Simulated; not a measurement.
**CoCl2, rutile type: relaxing the atoms in a fixed cell**

The start is CoCl2, rutile type, a structure type of another compound, with these elements put in. Where does it settle when we relax the atoms in a fixed cell, and what is it like there?

Method: DFT, r2SCAN, collinear spin, plane waves, PAW.

It takes space group P4_2/mnm (No. 136, tetragonal). Conventional cell: a = 5.695 Å, b = 5.695 Å, c = 3.743 Å, α = 90.00°, β = 90.00°, γ = 90.00°. Co (site symmetry mmm) has 6 Cl at 2.45 Å as nearest neighbours. Cl (site symmetry m2m) has 3 Co at 2.45 Å as nearest neighbours.

As a file:

```cif
data_structure
_symmetry_space_group_name_H-M 'P 1'
_symmetry_Int_Tables_number 1
_cell_length_a 5.6946
_cell_length_b 5.6946
_cell_length_c 3.7434
_cell_angle_alpha 90.000
_cell_angle_beta 90.000
_cell_angle_gamma 90.000
_cell_volume 121.39
loop_
_atom_site_label
_atom_site_type_symbol
_atom_site_fract_x
_atom_site_fract_y
_atom_site_fract_z
_atom_site_occupancy
Co1 Co 0.00000 0.00000 0.00000 1
Co2 Co 0.50000 0.50000 0.50000 1
Cl1 Cl 0.30400 0.30400 0.00000 1
Cl2 Cl 0.69600 0.69600 0.00000 1
Cl3 Cl 0.80400 0.19600 0.50000 1
Cl4 Cl 0.19600 0.80400 0.50000 1
```

It starts from an earlier solution of the starting cell (checkpoint.read).

The structure above is the start of the run; the results belong to its end.

| quantity | value |
| --- | --- |
| moves | 0 |
| energy gained | 0.0 meV/atom |
| largest move | 0.00 Å |
| space group (0.01 Å), before / after | P4_2/mnm / P4_2/mnm |
| pressure left in the fixed cell | -1.3 GPa |
| gap (mesh) | 1.43 eV, indirect |
| least direct gap | 1.57 eV |
| Bader charges | Co +1.24, Cl -0.62 e |
| net moment | 0.00 μB per cell |
| largest moment | 2.61 μB on Co (Bader basin) |

In words: In the fixed cell the atoms end where they began within the cell. The run held to 8 symmetry operations, so a lower structure without them is not ruled out. The levels show a gap of 1.43 eV, with the least direct gap at 1.57 eV; within 0.7 eV of the edges the states project mainly on Co d (76 %) and Cl p (23 %) below and Co d (93 %) above. Spin sits mostly on Co (2.61 μB); the arrangement is compensated, with 0.00 μB net per cell. By Bader's partition Co gives up most (+1.24 e) and Cl takes most (-0.62 e).

Limits of this run: one start, so the state may not be the lowest; gaps of Fe, Co and Ni magnets can come out low on these datasets; the SCF threshold is loose for a stress.

Which input would start the first run of this session?

A: The one that was run. It is one of several that fit.

Contents of input.yaml:

```yaml
crystal:
  lattice:
    - [5.69464822, 0.0, 0.0]
    - [0.0, 5.69464822, 0.0]
    - [0.0, 0.0, 3.74338656]
  atoms:
    - { symbol: Co, position: [0.0, 0.0, 0.0], spin: 3.0 }
    - { symbol: Co, position: [0.5, 0.5, 0.5], spin: -3.0 }
    - { symbol: Cl, position: [0.304, 0.304, 0.0] }
    - { symbol: Cl, position: [0.696, 0.696, 0.0] }
    - { symbol: Cl, position: [0.804, 0.196, 0.5] }
    - { symbol: Cl, position: [0.196, 0.804, 0.5] }
kpoints:
  mp_grid: { grid: [4, 4, 6], shift: [0, 0, 0] }
magnetization:
  spin_polarized: true
scf:
  occupations: { method: fermi_dirac }
  lower_state_search: "off"
hamiltonian:
  pseudopotentials: { kind: paw }
  xc: r2scan
basis:
  ecutwfc: 500
  fft_grid_basis: typed
relax:
  max_steps: 40
output:
  forces: true
  stress: true
  eigenvalues: true
  bader: true
  populations: true
  elf: true
  write_potential: true
  volumetric_format: npy
  dos:
    e_range: [-12, 8]
    de: 0.05
    projected: { site_lists: { Cl: [Cl], Co: [Co] } }
  write_density: true
checkpoint:
  read: saved_state
```

Started as:

```sh
$ dft run input.yaml --threads 2 --pin off --max-ram 4096MiB --backend cpu --events-out ev --progress --plain --runs-dir out
```

Cost: the run behind this (6 atoms in its input) took 63 s (wall time) on 2 threads of Arm Neoverse V2, with a peak memory of 0.93 GiB. The host was shared, so the time is rough. The program was a development build.
